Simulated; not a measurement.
What a change of settings does to a run on SbAs

The structure comes from a relaxation in the same program, started in the WC type, and has space group P-6m2. Whether it is a known phase or the ground state wasn't checked.

First run: DFT, PBE, PAW with the program's default frozen-core files, scalar-relativistic.

Command: `dft run input.yaml --threads 1 --pin off --max-ram 2048MiB --backend cpu --events-out ev --progress --plain --runs-dir out` The run took 54 s on 1 thread of Arm Neoverse N1, with other jobs on the host.

```yaml
crystal:
  lattice:
    - [3.9099499837, 0.0, 0.0]
    - [-1.9549749919, 3.3861160134, 0.0]
    - [0.0, 0.0, 3.7993232467]
  atoms:
    - { symbol: Sb, position: [0.0, 0.0, 0.0] }
    - { symbol: As, position: [0.3333333333, 0.6666666667, 0.5] }
kpoints:
  mp_grid: { grid: [13, 13, 12] }
  band_path:
    path:
      - [0.0, 0.0, 0.0]
      - [0.5, 0.0, 0.0]
      - [0.3333333333, 0.3333333333, 0.0]
      - [0.0, 0.0, 0.0]
      - [0.0, 0.0, 0.5]
      - [0.5, 0.0, 0.5]
      - [0.3333333333, 0.3333333333, 0.5]
      - [0.0, 0.0, 0.5]
      - [0.5, 0.0, 0.5]
    npoints: 14
scf:
  occupations: { method: fermi_dirac, width: 0.03 }
hamiltonian:
  xc: pbe
  pseudopotentials: { kind: paw }
output:
  forces: true
  stress: true
  eigenvalues: true
  efg: { contact_densities: true }
  populations: true
  bader: true
  dos: { projected: true, de: 0.2, e_range: [-14, 8] }
  write_density: true
  write_potential: true
  elf: true
  volumetric_format: npy
```

Result: converged; pressure 0.04 GPa; no gap on the k mesh; 7 SCF iterations.

Spin–orbit coupling is left out, though it moves levels of the heavy atoms by tenths of an eV or more.

The input is then changed:

```diff
@@ -25,5 +25,5 @@
 hamiltonian:
   xc: pbe
-  pseudopotentials: { kind: paw }
+  pseudopotentials: { kind: nc, accuracy: standard }
 output:
   forces: true
@@ -32,9 +32,3 @@
   efg: { contact_densities: true }
   populations: true
-  bader: true
-  dos: { projected: true, de: 0.2, e_range: [-14, 8] }
-  write_density: true
-  write_potential: true
-  elf: true
-  volumetric_format: npy
```

**Question.** What does the second run give?

**Answer.** It was refused before any iteration. The program says:
```
Error: output.efg without hamiltonian.pseudopotentials.kind: paw|paw_fr|all_electron or hamiltonian.pseudopotentials.kind: all_electron — the all-electron EFG reconstruction needs the PAW one-centre densities; drop the efg request, or set kind: paw (paw_fr under spin-orbit coupling) (under a functional that reads the kinetic-energy density, kind: paw is refused in some combinations and carries risks of its own in the rest: see hamiltonian.xc for the refusals and hamiltonian.pseudopotentials.kind for the risks, both in the input reference; kind: paw is refused beside gw.static_remainder)
```
